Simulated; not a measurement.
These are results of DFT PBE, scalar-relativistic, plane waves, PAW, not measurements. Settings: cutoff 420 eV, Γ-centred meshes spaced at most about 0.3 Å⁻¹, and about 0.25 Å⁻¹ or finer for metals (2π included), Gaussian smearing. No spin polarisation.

Temperature and zero-point effects are left out.

Two relaxed structures of LuTa₂:

A. Space group P6/mmm (No. 191), hexagonal, a = 5.118 Å, c = 2.866 Å. Lu is surrounded by 2 Lu at 2.87 Å and 6 Ta at 2.95 Å; Ta is surrounded by 5 Ta at 2.87–2.95 Å and 3 Lu at 2.95 Å.

B. Space group P6_3/mmc (No. 194), hexagonal, a = 4.930 Å, c = 5.859 Å. Lu has 5 Ta at 2.85–2.93 Å, 6 Ta at 3.20 Å and 6 Lu at 4.08 Å; Ta on a site of symmetry -6m2 has 5 Lu at 2.85–2.93 Å and 6 Ta at 3.20 Å; around Ta on a site of symmetry -3m lie 2 Ta at 2.93 Å, 6 Lu at 3.20 Å and 6 Ta at 3.20 Å.

Question: Which would you expect to be lower, and how large is the difference?

Answer: B is lower, by 264 meV/atom. A has space group P6/mmm (No. 191), 21.7 Å³/atom and no gap on its mesh; B has the Ni2In type, space group P6_3/mmc (No. 194), 20.6 Å³/atom and no gap. Counting all near atoms (those within 1.25 times the shortest distance at each site; a slash parts the counts of unlike sites), A has Lu 8, Ta 8 and B has Lu 11, Ta 11/14. The denser one is the lower, and pressure would at first widen the difference. Even the lower one lies +0.49 eV/atom against the reference forms of the elements (uncorrected), so neither is stable at this level. Both come from invented guesses. The lowest form computed isn't among them: it has the cubic Laves (C15) type, space group Fd-3m (No. 227), 21.8 Å³/atom and lies 253 meV/atom below the best shown.

These runs have no spin–orbit coupling, which can matter for Ta. Cells relaxed within their symmetry can be saddle points. Some structure types and database cells were kept out of the candidates from the start, so a known form may be missing.
